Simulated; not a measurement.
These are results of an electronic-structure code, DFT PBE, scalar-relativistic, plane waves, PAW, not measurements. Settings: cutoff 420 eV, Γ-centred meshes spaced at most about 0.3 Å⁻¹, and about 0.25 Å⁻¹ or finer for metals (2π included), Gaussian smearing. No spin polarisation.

Each guess is relaxed in cell and atoms at zero pressure, on a coarse mesh first where it starts far from rest and then on a converged one. The steps can't lower the symmetry of the start, but it can rise. Energies are static (0 K, no zero-point motion).

Two unrelaxed guesses for ZrB3As4:

Guess 1.

```yaml
crystal:
  lattice:
    - [3.88198, 0.00000, 0.00000]
    - [0.00000, 3.47959, 0.00000]
    - [-0.25259, 0.00000, 9.96572]
  atoms:
    - { symbol: Zr, position: [0.60310, 0.00000, 0.61842] }
    - { symbol: B, position: [0.89468, 0.00000, 0.11732] }
    - { symbol: B, position: [0.40049, 0.50000, 0.38473] }
    - { symbol: B, position: [0.10331, 0.50000, 0.88171] }
    - { symbol: As, position: [0.50666, 0.00000, 0.85376] }
    - { symbol: As, position: [0.98958, 0.00000, 0.35087] }
    - { symbol: As, position: [0.48741, 0.50000, 0.14961] }
    - { symbol: As, position: [0.01476, 0.50000, 0.64359] }
```

Guess 2.

```yaml
crystal:
  lattice:
    - [-3.24424, 3.24424, 3.24424]
    - [3.24424, -3.24424, 3.24424]
    - [3.24424, 3.24424, -3.24424]
  atoms:
    - { symbol: Zr, position: [0.00000, 0.00000, 0.00000] }
    - { symbol: B, position: [0.00000, 0.50000, 0.50000] }
    - { symbol: B, position: [0.50000, 0.00000, 0.50000] }
    - { symbol: B, position: [0.50000, 0.50000, 0.00000] }
    - { symbol: As, position: [0.50000, 0.50000, 0.50000] }
    - { symbol: As, position: [0.00000, 0.00000, 0.50000] }
    - { symbol: As, position: [0.00000, 0.50000, 0.00000] }
    - { symbol: As, position: [0.50000, 0.00000, 0.00000] }
```

Task: Do they relax into the same structure? If not, which is lower?

Result: No. Guess 1 ends lower, by 0.92 eV/atom. Guess 1: Pm at 16.8 Å³/atom → Pm at 15.8 Å³/atom; Guess 2: Im-3m at 17.1 Å³/atom → Im-3m at 15.1 Å³/atom. The shortest distance is 2.02 Å (B–As) in the end of guess 1 and 2.70 Å (B–As and Zr–As) in the end of guess 2. End of guess 1. Conventional cell: a = 4.326 Å, b = 3.341 Å, c = 8.939 Å, β = 101.5°. Zr has 2 B at 2.58 Å and 7 As at 2.81–2.97 Å; B on its first site has 4 As at 2.04–2.14 Å; As on its first site is surrounded by 3 B at 2.10–2.14 Å and 1 Zr at 2.97 Å; 5 more sites not described. End of guess 2. Conventional cell: a = 6.225 Å. Zr is surrounded by 8 As at 2.70 Å and 6 B at 3.11 Å; around B lie 8 As at 2.70 Å, 2 Zr at 3.11 Å and 4 B at 3.11 Å; As is surrounded by 2 Zr at 2.70 Å, 6 B at 2.70 Å and 6 As at 3.11 Å.

Ends held by symmetry can be saddle points. Even the lowest of the cells shown lies +0.09 eV/atom against the elements. Some structure types and database cells were kept out of the candidates from the start, so a known form may be missing.
